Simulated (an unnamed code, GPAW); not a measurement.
# A Ga chain with two Fe atoms in line: relaxation, then transmission at several levels, part 2 of 4

How well does a Ga chain with two Fe atoms in line conduct once its atoms have relaxed, and how much do cheaper levels lose?

GPAW 26.7.0 and the unnamed code; unnamed-code plane waves; relaxation of the junction with the lead ends held (the session's first sound run).

So far. Step 2 (Relaxing the atoms): The relaxation lowered the energy of the cell by 0.162 eV.

**3. Plane waves, PBE**

Plane waves give the reference curve, free of the bias of atom-centred orbitals.

This step: unnamed-code plane waves; Landauer transmission by layers, zero bias (unnamed code).

input.yaml reads:

```yaml
crystal:
  lattice:
    - [9.0, 0.0, 0.0]
    - [0.0, 9.0, 0.0]
    - [0.0, 0.0, 35.1164]
  atoms:
    - { symbol: Ga, position: [0.5, 0.5, 0.036307822] }
    - { symbol: Ga, position: [0.5, 0.5, 0.108923466] }
    - { symbol: Ga, position: [0.5, 0.5, 0.1815391099] }
    - { symbol: Ga, position: [0.5, 0.5, 0.2541547539] }
    - { symbol: Ga, position: [0.499630526, 0.5892167817, 0.3261762487] }
    - { symbol: Ga, position: [0.5081712585, 0.4911241735, 0.3989217715] }
    - { symbol: Fe, position: [0.521116819, 0.461153812, 0.47146515], spin: 3.0 }
    - { symbol: Fe, position: [0.4904289898, 0.5337441171, 0.5292353883], spin: 3.0 }
    - { symbol: Ga, position: [0.4997104883, 0.5069988497, 0.6019826945] }
    - { symbol: Ga, position: [0.5279903678, 0.4124872415, 0.6744331604] }
    - { symbol: Ga, position: [0.5, 0.5, 0.7458452461] }
    - { symbol: Ga, position: [0.5, 0.5, 0.8184608901] }
    - { symbol: Ga, position: [0.5, 0.5, 0.891076534] }
    - { symbol: Ga, position: [0.5, 0.5, 0.963692178] }
magnetization:
  spin_polarized: true
kpoints:
  mp_grid: { grid: [1, 1, 2] }
hamiltonian:
  xc: pbe
scf:
  occupations: { method: fermi_dirac, width: 0.1 }
output:
  transmission:
    leads: [[0, 1]]
    e_range: [-2, 2]
    de: 0.025
    kmesh: [1, 1]
    reduced_basis: true
  write_potential: true
  write_density: true
  volumetric_format: npy
  elf: true
```

Launch:

```console
$ dft run input.yaml --threads 4 --pin off --max-ram 8192MiB --backend cpu --events-out ev --progress --plain --runs-dir out
```

Numbers of over 12 decimals in the logs are rounded to 6 here.

The log of the run:

```text
[...]
Crystal: 14 atoms, lattice volume = 2844.428 Å³
Basis set: ecut = 420 eV, 55617 PW (Γ)
Bands: 117, of which v1, the nominal top of the filled ones, is band 94 counted from 1 (93 counted from 0)
Symmetry: 1 space group operations
[...]
k-points: 2
[...]
Starting moments: Σ|m| = 6 μB on 2 of 14 sites
[...]
SCF iter   1: F=—  HF=-54334.184358 eV  |F-HF|=—  |Δ(HF+E_count)|=         —  Δρ=8.88e-3 (↑8.78e-3 ↓8.88e-3)  dr2=1.58e1  dr2_m=2.09e-1  M=5.548 μB ∫|m|=6.163 μB  β_m=0.30  ethr=3.10e-3  ⟨swp⟩=8.2  Hψ=1915  notcnv=0
[...]
SCF iter  35: F=-54335.842692 eV  HF=-54335.842692 eV  |F-HF|=2.27e-9  |Δ(HF+E_count)|=   1.31e-7  Δρ=7.58e-7 (↑4.88e-7 ↓7.58e-7)  dr2=2.43e-8  dr2_m=6.52e-9  M=5.273 μB ∫|m|=9.420 μB  ethr=1.23e-11  ⟨swp⟩=4.5  Hψ=1940  notcnv=0
SCF 1 converged in 35 iterations: F = -54335.842692 eV  dr2 = 2.43e-8
[...]
transmission: 90 of 540 steps passed
transmission: 135 of 540 steps passed
[...]
transmission: 540 of 540 steps passed
WARN: The output density's exchange-correlation potential varies sharply where the density is thin. Do not read a vacuum level from v_tot or v_xc, or from such a field of the output density. On a cell that repeats whose density bears no net charge and no dipole along the vacuum's axis use v_es (v_loc + v_h of the components); under efield.dipole_correction with no amplitude use v_es + v_field, which holds any externa [...]
SCF converged after 35 iterations
Magnetization: 5.2732 μB (96.6366 up, 91.3634 down)
Absolute magnetization: 9.4240 μB (∫|ρ↑−ρ↓|, with the PAW one-centre terms)
[...]
Per-site moments (μB) at R_I (Å): [(-0.063275, 1.051875), (0.025601, 1.051875), (0.071990, 1.051875), (0.00929752, 1.051875), (-0.080285, 1.094585), (-0.081948, 1.057795), (2.744548, 0.886506), (2.747186, 0.886506), (-0.081293, 1.059010), (-0.079880, 1.089229), (0.00701238, 1.051875), (0.070594, 1.051875), (0.025999, 1.051875), (-0.062749, 1.051875)]
Free energy (F): -54335.842692 eV
[...]
Internal energy: -54335.065838 eV  (E = F + TS)
E sigma→0 (E₀):  -54335.454265 eV
Entropy (-TS):   -0.776854 eV (-55.490 meV/atom)
Fermi energy:    -2.478120 eV
[...]
--- Band table (eV) ---
  k-point 0 ↑: bands = [... 90 lower, -3.9113, -3.3498, -3.1219, -2.7083, -2.6683, -2.6130, -2.5987, -2.3390, ... 19 higher]
  k-point 1 ↑: bands = [... 90 lower, -3.9596, -3.7204, -2.8140, -2.7053, -2.6995, -2.6195, -2.4472, -2.4088, ... 19 higher]
  k-point 0 ↓: bands = [... 90 lower, -2.5356, -2.5300, -2.4931, -2.3077, -2.2180, -2.1091, -2.0748, -2.0099, ... 19 higher]
  k-point 1 ↓: bands = [... 90 lower, -2.5033, -2.4921, -2.4167, -2.2774, -2.2494, -2.2094, -2.1068, -2.0266, ... 19 higher]
--- Transmission ---
  basis      : 717 plane waves across, 45 finite elements along
  points     : 1, standing for a mesh of 1 x 1
  filling    : by the input's occupations and mesh, since the crystals that have channels conduct as metals do. If one of these is a semiconductor, that mesh has misplaced its level
  energies   : 161 from -2.000000 to 2.000000 eV about the Fermi level, 0.025000 eV apart; the leads are filled to 0.000000 eV, and channels, transmission and decay are at 0.000000 eV
  crystal 0  : Ga1, at the sites [0, 1], period 2.5500 Å, over 20.40 Å; its Hamiltonian steps by up to 154.8 meV: too much for a lead, lay more layers or, if its atoms are ordered, name the step of that order
    offset         : up to 0.0000 Å between an atom of the period and one for which it stands
    filled         : 18.0 meV under the level at which it is neutral
    channels       : 3.000000e0 up, 3.000000e0 down
    conductance    : 2.8284e14 S/m² at 300 K; may be off by some 0.0 % by where its bands' edges are placed, 0.7 % from the distance to neutral
  junction   : crystal 0 to crystal 0, 0.70 to 33.26 Å
    transmission   : 8.136652e-1 up, 1.222044e0 down
    error estimate : 1.487125e-4 up, 3.070724e-4 down from the reduction of the transverse basis, at the most 1.355290e-3 at -0.275000 eV
    conductance    : 9.3327e13 S/m² at 300 K (9.4259e13 on every other energy)
    error estimate : 1.0 % from the energy spacing and 0.0 % from band edges of the leads and from resonances (wavevectors taken as independent; lower de), 0.0 % from the reduction of the transverse basis, 110.3 % from the steps of its leads' Hamiltonians or their offsets (lay more layers), 6.3 % from the distance to neutral
    resistance     : 7.0667e-3 Ω µm² beyond half of each lead's own
```

Wall time 10 min (4 threads of Arm Neoverse N1, shared host); peak memory 5.8 GiB; 31 min of CPU time.

Numbers from this step:

```
free energy                                      : -54335.8427 eV
smearing term TS                                 : 0.7769 eV
magnetization                                    : 5.273 μB
absolute magnetization                           : 9.424 μB
lead level                                       : 0 eV from the Fermi level
transmission at the Fermi level, spin up         : 0.8137
transmission at the Fermi level, spin down       : 1.222
lead channels, spin up                           : 3
lead channels, spin down                         : 3
step of the potential along the lead             : 154.8 meV
offset of the lead                               : 0 Å
filling of the lead less its bulk value, in size : 18 meV
conductance                                      : 0.9757 G₀
```

Each spin. Transmission, zone mean against energy, zero at the Fermi level:

```tsv
energy (eV)	T, spin up	T, spin down
-2.000	0.411	0.722
-1.850	0.996	0.961
-1.800	0.915	0.993
-1.600	0.0901	0
-1.500	0.997	0
-1.400	0.193	0.589
-1.200	0.593	0.597
-1.000	0.555	0.827
-0.800	0.661	0.130
-0.600	0.903	0.463
-0.500	0.999	0.705
-0.400	0.865	0.997
-0.200	0.0116	0.363
-0.075	0.907	1.55
0.000	0.814	1.22
0.200	0.910	0.540
0.400	1.36	1.33
0.600	1.73	1.67
0.800	2.10	1.53
0.850	2.11	1.70
1.000	2.01	1.65
1.200	1.83	1.60
1.400	1.80	2.26
1.500	1.84	2.31
1.600	1.89	2.29
1.800	1.98	2.20
2.000	2.02	2.08
```

Each spin. Table of open channels, zone mean by energy, zero at the Fermi level:

```tsv
energy (eV)	channels, spin up	channels, spin down
-2.000	1	1
-1.900	1	1
-1.800	1	1
-1.700	1	1
-1.600	1	0
-1.500	1	0
-1.400	1	1
-1.300	0	1
-1.200	1	1
-1.100	1	1
-1.000	1	1
-0.900	1	1
-0.800	1	1
-0.700	1	1
-0.600	1	1
-0.500	1	1
-0.400	1	3
-0.300	1	3
-0.200	1	3
-0.100	1	3
0.000	3	3
0.100	3	3
0.200	3	3
0.300	3	3
0.400	3	3
0.500	3	3
0.600	3	3
0.700	3	3
0.800	3	3
0.900	3	3
1.000	3	3
1.100	3	3
1.200	3	3
1.300	3	3
1.400	3	3
1.500	3	3
1.600	3	3
1.700	3	3
1.800	3	3
1.900	3	3
2.000	3	3
```

At 0.0000 eV from the Fermi level; k in fractions of b1, b2; points that symmetry leaves. k resolved, by row:

```tsv
spin	k1	k2	weight	t_junction_0	channels_crystal_0
up	0	0	1	0.8137	3
dn	0	0	1	1.222	3
```

Crystal 0, spin up, k parallel (0, 0); distinct values, listed up to 1.5 1/Å. Table of Im kz of the slowest decaying states by energy, zero at the Fermi level:

```tsv
energy (eV)	decay 1 (Å⁻¹)	decay 2 (Å⁻¹)	decay 3 (Å⁻¹)	decay 4 (Å⁻¹)
-2.000	0.676	0.678	1.15	1.28
-1.800	0.641	0.643	1.13	1.26
-1.600	0.604	0.605	1.10	1.24
-1.400	0.563	0.565	1.08	1.22
-1.200	0.520	0.521	1.05	1.19
-1.000	0.471	0.474	1.03	1.17
-0.800	0.417	0.420	1.00	1.15
-0.600	0.355	0.358	0.975	1.13
-0.400	0.278	0.282	0.947	1.10
-0.200	0.169	0.174	0.918	1.08
0.000	0.889	1.05	1.17	1.17
0.200	0.858	1.03	1.14	1.14
0.400	0.827	1.00	1.12	1.12
0.600	0.794	0.975	1.10	1.10
0.800	0.759	0.947	1.08	1.08
1.000	0.723	0.919	1.05	1.05
1.200	0.686	0.890	1.03	1.03
1.400	0.646	0.859	1.00	1.00
1.600	0.603	0.828	0.976	0.976
1.800	0.557	0.796	0.948	0.949
2.000	0.507	0.762	0.92	0.922
```

Crystal 0, spin up, k parallel (0, 0). Table of Re kz of states that move upwards by energy, zero at the Fermi level:

```tsv
energy (eV)	channel 1 (Å⁻¹)	channel 2 (Å⁻¹)	channel 3 (Å⁻¹)
-2.000	1.16	-	-
-1.900	1.17	-	-
-1.800	1.18	-	-
-1.700	1.19	-	-
-1.600	1.21	-	-
-1.500	1.22	-	-
-1.400	1.23	-	-
-1.300	-	-	-
-1.200	-1.22	-	-
-1.100	-1.21	-	-
-1.000	-1.20	-	-
-0.900	-1.19	-	-
-0.800	-1.18	-	-
-0.700	-1.17	-	-
-0.600	-1.16	-	-
-0.500	-1.15	-	-
-0.400	-1.14	-	-
-0.300	-1.13	-	-
-0.200	-1.12	-	-
-0.100	-1.11	-	-
0.000	-1.10	0.137	0.144
0.100	-1.09	0.209	0.213
0.200	-1.08	0.262	0.265
0.300	-1.07	0.305	0.309
0.400	-1.07	0.344	0.347
0.500	-1.06	0.379	0.381
0.600	-1.05	0.410	0.413
0.700	-1.04	0.440	0.442
0.800	-1.03	0.468	0.470
0.900	-1.02	0.494	0.496
1.000	-1.01	0.519	0.521
1.100	-1.00	0.544	0.545
1.200	-0.994	0.567	0.568
1.300	-0.986	0.589	0.591
1.400	-0.977	0.610	0.612
1.500	-0.969	0.631	0.633
1.600	-0.960	0.652	0.653
1.700	-0.952	0.671	0.673
1.800	-0.943	0.691	0.692
1.900	-0.935	0.710	0.711
2.000	-0.927	0.728	0.729
```

Crystal 0, spin dn, k parallel (0, 0); distinct values, listed up to 1.5 1/Å. Im kz of the slowest decaying states against energy, zero at the Fermi level:

```tsv
energy (eV)	decay 1 (Å⁻¹)	decay 2 (Å⁻¹)	decay 3 (Å⁻¹)	decay 4 (Å⁻¹)
-2.0000	0.617	0.619	1.13	1.26
-1.7500	0.568	0.570	1.10	1.23
-1.5000	0.00298	0.513	0.515	1.07
-1.2500	0.451	0.454	1.04	1.18
-1.0000	0.379	0.382	1.01	1.15
-0.7500	0.288	0.292	0.972	1.12
-0.5000	0.148	0.156	0.937	1.09
-0.2500	0.901	1.06	1.17	1.17
0.0000	0.863	1.03	1.15	1.15
0.2500	0.823	0.995	1.12	1.12
0.5000	0.782	0.962	1.09	1.09
0.7500	0.738	0.927	1.06	1.06
1.0000	0.691	0.890	1.03	1.03
1.2500	0.641	0.852	0.993	0.998
1.5000	0.587	0.813	0.959	0.966
1.7500	0.527	0.771	0.923	0.932
2.0000	0.460	0.727	0.886	0.897
```

Crystal 0, spin dn, k parallel (0, 0). The Re kz of states that move upwards by energy, zero at the Fermi level:

```tsv
energy (eV)	channel 1 (Å⁻¹)	channel 2 (Å⁻¹)	channel 3 (Å⁻¹)
-2.000	1.19	-	-
-1.900	1.20	-	-
-1.800	1.21	-	-
-1.700	1.22	-	-
-1.600	-	-	-
-1.500	-	-	-
-1.400	-1.22	-	-
-1.300	-1.21	-	-
-1.200	-1.20	-	-
-1.100	-1.19	-	-
-1.000	-1.18	-	-
-0.900	-1.17	-	-
-0.800	-1.16	-	-
-0.700	-1.15	-	-
-0.600	-1.14	-	-
-0.500	-1.13	-	-
-0.400	-1.12	0.0144	0.0525
-0.300	-1.11	0.158	0.166
-0.200	-1.10	0.223	0.228
-0.100	-1.09	0.273	0.277
0.000	-1.08	0.315	0.319
0.100	-1.07	0.352	0.356
0.200	-1.06	0.386	0.390
0.300	-1.05	0.418	0.421
0.400	-1.05	0.447	0.450
0.500	-1.04	0.474	0.477
0.600	-1.03	0.500	0.503
0.700	-1.02	0.525	0.528
0.800	-1.01	0.549	0.551
0.900	-1.00	0.572	0.574
1.000	-0.993	0.594	0.596
1.100	-0.984	0.615	0.617
1.200	-0.976	0.636	0.638
1.300	-0.967	0.656	0.658
1.400	-0.959	0.676	0.678
1.500	-0.950	0.695	0.697
1.600	-0.942	0.714	0.716
1.700	-0.933	0.732	0.734
1.800	-0.925	0.75	0.752
1.900	-0.917	0.768	0.769
2.000	-0.909	0.785	0.787
```

The electrostatic potential energy of an electron (with the applied field's), less the Fermi level, planar mean oscillates, so the rows of the table below give means over windows of 2.56 Å about each position, cut where the curve ends. Its maxima inside the range that stand out by 2 % of the span (Å: eV): 2.5: 3.61, 5.1: 3.62, 7.6: 3.57, 10.2: 3.51, 12.7: 3.40, 15.4: 3.46, 17.6: 3.39, 19.8: 3.46, 22.4: 3.40, 25.0: 3.51, 27.5: 3.58, 30.0: 3.62, 32.6: 3.61. Its minima: 1.3: 2.62, 3.8: 2.61, 6.4: 2.60, 8.9: 2.54, 11.4: 2.47, 14.0: 2.34, 16.5: 2.04, 18.6: 2.04, 21.2: 2.35, 23.7: 2.49, 26.2: 2.55, 28.7: 2.60, 31.3: 2.61, 33.8: 2.62.

Electrostatic potential energy of an electron (with the applied field's), less the Fermi level, planar mean against z; means over each step:

```tsv
z (Å)	electrostatic potential energy of an electron (with the applied field's), less the Fermi level, planar mean (eV)
1.28	3.11
3.84	3.10
6.40	3.09
8.96	3.03
11.52	2.95
14.08	2.86
16.64	2.82
19.20	2.83
21.76	2.86
24.32	2.98
26.88	3.05
29.44	3.09
32.00	3.10
34.56	2.95
```

The valence density, planar mean (density) oscillates, so the rows of the table below give means over windows of 2.49 Å about each position, cut where the curve ends. Its maxima inside the range that stand out by 2 % of the span (Å: e/Å³): 1.3: 0.213, 3.8: 0.216, 6.4: 0.209, 8.9: 0.216, 11.4: 0.213, 14.0: 0.213, 16.5: 0.232, 18.6: 0.233, 21.1: 0.206, 23.7: 0.216, 26.2: 0.216, 28.7: 0.209, 31.3: 0.216, 33.8: 0.213. Its minima: 2.5: 0.0137, 5.1: 0.0138, 7.6: 0.0138, 10.2: 0.0140, 12.7: 0.0136, 15.4: 0.0131, 17.6: 0.0235, 19.8: 0.0131, 22.4: 0.0137, 24.9: 0.0144, 27.5: 0.0138, 30.0: 0.0138, 32.6: 0.0137.

Table of valence density, planar mean by z; means over each step:

```tsv
z (Å)	density (e/Å³)	rho spin (e/Å³)
1.25	0.0641	-0.00133
3.74	0.0641	5.3e-4
6.23	0.0642	0.00158
8.71	0.0641	3.2e-4
11.21	0.0643	-0.00149
13.70	0.0637	-0.00169
16.19	0.0802	0.0152
18.68	0.0813	0.0152
21.17	0.0637	-0.00157
23.66	0.0643	-0.00162
26.15	0.0642	1.1e-4
28.64	0.0642	0.00152
31.13	0.0641	6.8e-4
33.62	0.0641	-0.00121
```

Spin density in the cb plane at fractional x = 0.508, with atoms of Ga and Fe within 0.2 Å of it.

Values in e/Å³, 13 rows by 16 columns, each cell a mean:
```
0.0 0.0 0.0 0.0 0.0 0.0 0.0 0.0 0.0 0.0 0.0 0.0 0.0 0.0 0.0 0.0
0.0 0.0 0.0 0.0 0.0 0.0 0.0 0.0 0.0 0.0 0.0 0.0 0.0 0.0 0.0 0.0
0.0 0.0 0.0 0.0 0.0 0.0 0.0 0.0 0.0 0.0 0.0 0.0 0.0 0.0 0.0 0.0
0.0 0.0 0.0 0.0 0.0 0.0 0.0 0.0 0.0 0.0 0.0 0.0 0.0 0.0 0.0 0.0
0.0 0.0 0.0 0.0 0.0 0.0 0.0 0.0 0.0 0.0 0.0 0.2 0.0 0.0 0.0 0.0
0.0 0.0 0.0 0.0 0.0 0.0 0.0 0.0 0.0 0.2 0.1 2.1 0.1 0.0 0.0 0.0
0.0 0.0 0.0 0.0 0.0 0.0 0.0 0.0 0.1 2.5 0.1 1.6 0.1 0.0 0.0 0.0
0.0 0.0 0.0 0.0 0.0 0.0 0.0 0.0 0.1 1.5 0.1 0.1 0.0 0.0 0.0 0.0
0.0 0.0 0.0 0.0 0.0 0.0 0.0 0.0 0.0 0.1 0.0 0.0 0.0 0.0 0.0 0.0
0.0 0.0 0.0 0.0 0.0 0.0 0.0 0.0 0.0 0.0 0.0 0.0 0.0 0.0 0.0 0.0
0.0 0.0 0.0 0.0 0.0 0.0 0.0 0.0 0.0 0.0 0.0 0.0 0.0 0.0 0.0 0.0
0.0 0.0 0.0 0.0 0.0 0.0 0.0 0.0 0.0 0.0 0.0 0.0 0.0 0.0 0.0 0.0
0.0 0.0 0.0 0.0 0.0 0.0 0.0 0.0 0.0 0.0 0.0 0.0 0.0 0.0 0.0 0.0
```
Columns run along c (16.0 Å, from fractional 0.21 to 0.66 of the cell), rows up along b (9.0 Å). Atoms in or near the plane, at fractional coordinates: Ga at (0.25, 0.50), Ga at (0.33, 0.59), Ga at (0.40, 0.49), Fe at (0.47, 0.46), Fe at (0.53, 0.53), Ga at (0.60, 0.51).

Valence density in the cb plane at fractional x = 0.508, with atoms of Ga and Fe within 0.2 Å of it. It is the smooth field of the valence electrons, not physical close to the nuclei.

Values in e/Å³, 13 rows by 16 columns, each cell a mean:
```
 0  0  0  0  0  0  0  0  0  0  0  0  0  0  0  0
 0  0  0  0  0  0  0  0  0  0  0  0  0  0  0  0
 0  0  0  0  0  0  0  0  0  0  0  0  0  0  0  0
 0  0  0  0  0  0  0  0  0  0  0  0  0  0  0  0
 0  0  0  1  6  0  0  0  0  0  0  1  0  0  0  0
 0  3  1  1 14  0  1  1  0  1  1 11  1  2  3  0
 0 13  4  0  1  0 12  8  1 13  1  8  1  6 11  0
 0  1  0  0  0  0  1  1  1  8  1  0  0  0  1  0
 0  0  0  0  0  0  0  0  0  0  0  0  0  0  0  0
 0  0  0  0  0  0  0  0  0  0  0  0  0  0  0  0
 0  0  0  0  0  0  0  0  0  0  0  0  0  0  0  0
 0  0  0  0  0  0  0  0  0  0  0  0  0  0  0  0
 0  0  0  0  0  0  0  0  0  0  0  0  0  0  0  0
```
Columns run along c (16.0 Å, from fractional 0.21 to 0.66 of the cell), rows up along b (9.0 Å). Atoms in or near the plane, at fractional coordinates: Ga at (0.25, 0.50), Ga at (0.33, 0.59), Ga at (0.40, 0.49), Fe at (0.47, 0.46), Fe at (0.53, 0.53), Ga at (0.60, 0.51).

ELF in the cb plane at fractional x = 0.508, with atoms of Ga and Fe within 0.2 Å of it. It is the smooth field of the valence electrons, not physical close to the nuclei.

Ten even steps from '0' (0.00) to '9' (0.79), each cell a mean:
```
00000000000000000000000000000000000000000000
00000000000110000000000000000000000000000000
00000000112222100000000000000000000000000000
00000001234544310000000000000000000000000000
10000011356776531000000000111111000000000000
11111112477877642100000001223221111111111110
32222223677656763111111112344322222233333321
43333345664444564322333223455322223455555532
65443456653113465443455433465322223565445653
66533346642112466433356532244246532554334665
56431135642112475322356422333369842552113576
46421124653233575211245236743369832541212575
46521124654334674211255259962345423642113574
56543345653334575322355248852432225653334664
55554456642223466444565224432553235654335664
44456676531112356555664322223554233444334565
22345665421011234444443322224553222222222466
11123443210000112222222221223432111100011357
00011221100000000110000111112221000000001246
00000000000000000000000000011110000000000124
00000000000000000000000000000000000000000012
00000000000000000000000000000000000000000001
00000000000000000000000000000000000000000000
00000000000000000000000000000000000000000000
```
Columns run along c (16.0 Å, from fractional 0.21 to 0.66 of the cell), rows up along b (9.0 Å). Atoms in or near the plane, at fractional coordinates: Ga at (0.25, 0.50), Ga at (0.33, 0.59), Ga at (0.40, 0.49), Fe at (0.47, 0.46), Fe at (0.53, 0.53), Ga at (0.60, 0.51).

The largest of the program's own error estimates on the conductance is 110 %. T at the Fermi level is 1.02; the potential still steps by 155 meV from one lead period to the next, more than the program accepts for a lead, so the cell is too short for a firm reference, and the program's own error estimates apply.

(Continued in part 3 of 4.)

[Logs are printed without paths, hosts, clocks, repeated set-up lines and the standing remarks that a program may print on its own settings, such as how far it seeks lower states.]

[Hosts, paths, dates, database ids (printed as entryN), source tags and the programs' standing remarks are cut or masked in the printed files.]
